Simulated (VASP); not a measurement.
# ZnO: transport in the constant relaxation-time approximation, 8 variants

ZnO, P6_3mc (no. 186), 4 atoms in the cell.

| Functional | Variation | Dense mesh (KPOINTS_ELPH) | Electron mobility at 300 K (cm^2/(V s)) | Hole mobility at 300 K (cm^2/(V s)) | Electrons less holes for that mobility (10^18 cm^-3) | Holes less electrons for that mobility (10^18 cm^-3) | Seebeck coefficient under electron doping at 300 K (uV/K) |
|---|---|---|---|---|---|---|---|
| PBE | as recommended | 41 × 41 × 22 | 109 | 10 | 10.00 | 10.00 | -89 |
| PBEsol | as recommended | 41 × 41 × 22 | 116 | 10 | 10.00 | 10.00 | -83 |
| LDA | as recommended | 41 × 41 × 22 | 112 | 10 | 10.00 | 10.00 | -86 |
| r2SCAN | as recommended | 41 × 41 × 22 | 94 | 11 | 10.00 | 10.00 | -106 |
| PBE | range of temperatures, another relaxation time | 41 × 41 × 22 | 1095 | 102 | 10.00 | 10.00 | -89 |
| PBE | linear energy grid | 41 × 41 × 22 | 109 | 10 | 10.00 | 10.00 | -89 |
| PBE | band velocities written | 9 × 9 × 5 | 57 | 10 | 10.00 | 10.00 | -74 |
| PBE | carriers typed another way | 41 × 41 × 22 | 95 | 10 | 21.01 | 21.01 | -63 |

Limits: Conductivity, mobility and heat conductivity scale with the typed relaxation time, here the same at all temperatures, so the change of scattering with temperature is missing; convergence in the dense mesh isn't shown: a finer one can change the values by tens of percent, and electrons in a sharp valley severalfold.

## Input of the first row

INCAR:
```
PREC     = Accurate       # precision mode
ENCUT    = 520            # plane-wave cutoff, eV
EDIFF    = 1E-8           # SCF threshold, eV
LREAL    = False          # projectors in reciprocal space
LASPH    = True           # aspherical terms in the spheres
LWAVE    = False          # write WAVECAR
LCHARG   = False          # write CHGCAR
ALGO     = Normal         # electronic algorithm
NELM     = 100            # most SCF steps
ISMEAR   = 0              # smearing method
SIGMA    = 0.01           # smearing width, eV
EFERMI   = MIDGAP       
GGA      = PE             # functional
ELPH_MODE= TRANSPORT    
ELPH_SCATTERING_APPROX= CRTA         
TRANSPORT_RELAXATION_TIME= 1E-14        
ELPH_ISMEAR= -24          
ELPH_SELFEN_TEMPS= 150 300 450 600
ELPH_SELFEN_CARRIER_DEN= -1e21 -1e20 -1e19 1e19 1e20 1e21
TRANSPORT_NEDOS= 2001         
ELPH_FERMI_NEDOS= 2001         
KPAR     = 4             
```

KPOINTS:
```
k-points
0
Gamma
  7 7 4
```

KPOINTS_ELPH:
```
Automatic mesh
0
Gamma
  41 41 22
  0 0 0
```

POSCAR:
```
ZnO
1.0
    3.2493080000      0.0000000000      0.0000000000
   -1.6246540000      2.8139832727      0.0000000000
    0.0000000000      0.0000000000      5.2057090000
Zn O
2 2
Direct
    0.6666666667      0.3333333333      0.0000000000
    0.3333333333      0.6666666667      0.5000000000
    0.3333333333      0.6666666667      0.8790100000
    0.6666666667      0.3333333333      0.3790100000
```

Commands:
```
cat potpaw_PBE.64/Zn/POTCAR potpaw_PBE.64/O/POTCAR > POTCAR
mpirun -np 4 vasp_std > vasp.out
```

Changes of the last row against the first:
```
- ELPH_SELFEN_CARRIER_DEN = -1e21 -1e20 -1e19 1e19 1e20 1e21
+ ELPH_SELFEN_CARRIER_PER_CELL = -0.05 -0.01 -0.001 0.001 0.01 0.05
```

VASP 6.6.1 took 271 s on 4 cores (Intel Xeon Platinum 8259CL @ 2.50GHz (Skylake/Cascade Lake)), a shared host.
